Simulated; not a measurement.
HfTe: from a trial structure to a relaxed crystal

These are results of DFT r2SCAN, scalar-relativistic, plane waves, PAW, not measurements. Cutoff 500 eV, Γ-centred k mesh, Gaussian smearing, no spin polarisation in the final step.

HfTe was placed on the zinc blende structure type (F-43m, No. 216), with Hf in place of Zn, Te in place of S, at a guessed volume.

```
CELL_PARAMETERS angstrom
0.00000 3.08282 3.08282
3.08282 0.00000 3.08282
3.08282 3.08282 0.00000
ATOMIC_POSITIONS crystal
Hf 0.00000 0.00000 0.00000
Te 0.75000 0.75000 0.75000
```

Cell and atoms relax at zero pressure; the relaxation can't lower the symmetry of the start. After a coarse first stage the cell is made exact in the group found at 0.06 Å.

Formation energies are uncorrected and refer to the elements' standard structures at the same level.

Question: Describe the relaxed structure.

Answer: It keeps F-43m (No. 216). The result has the zinc blende structure. Conventional cell: a = 6.415 Å. Hf has 4 Te at 2.78 Å; around Te lie 4 Hf at 2.78 Å.

```cif
data_structure
_symmetry_space_group_name_H-M 'F-43m'
_symmetry_Int_Tables_number 216
_cell_length_a 6.4154
_cell_length_b 6.4154
_cell_length_c 6.4154
_cell_angle_alpha 90.000
_cell_angle_beta 90.000
_cell_angle_gamma 90.000
_cell_volume 264.04
loop_
_atom_site_label
_atom_site_type_symbol
_atom_site_symmetry_multiplicity
_atom_site_Wyckoff_symbol
_atom_site_fract_x
_atom_site_fract_y
_atom_site_fract_z
_atom_site_occupancy
Hf1 Hf 4 a 0.00000 0.00000 0.00000 1
Te1 Te 4 c 0.25000 0.25000 0.25000 1
```

Question: What are its volume, energy, density and gap?

Answer: The volume per atom is 33.00 Å³, the density is 7.70 g/cm³ and the energy over the elements is 0.13 eV/atom. The gap on the 16×16×16 mesh is 0 eV (a metal).

The final run used a 16×16×16 mesh on its 2-atom cell and 0.10 eV smearing. For metals, differences of a few meV/atom aren't resolved. Spin–orbit coupling is left out. A structure relaxed within its symmetry needn't be a true minimum.

Cost: 3 runs of about 9.6 core-minutes in all, on Intel Xeon Platinum 8259CL (Skylake/Cascade Lake) (shared hosts).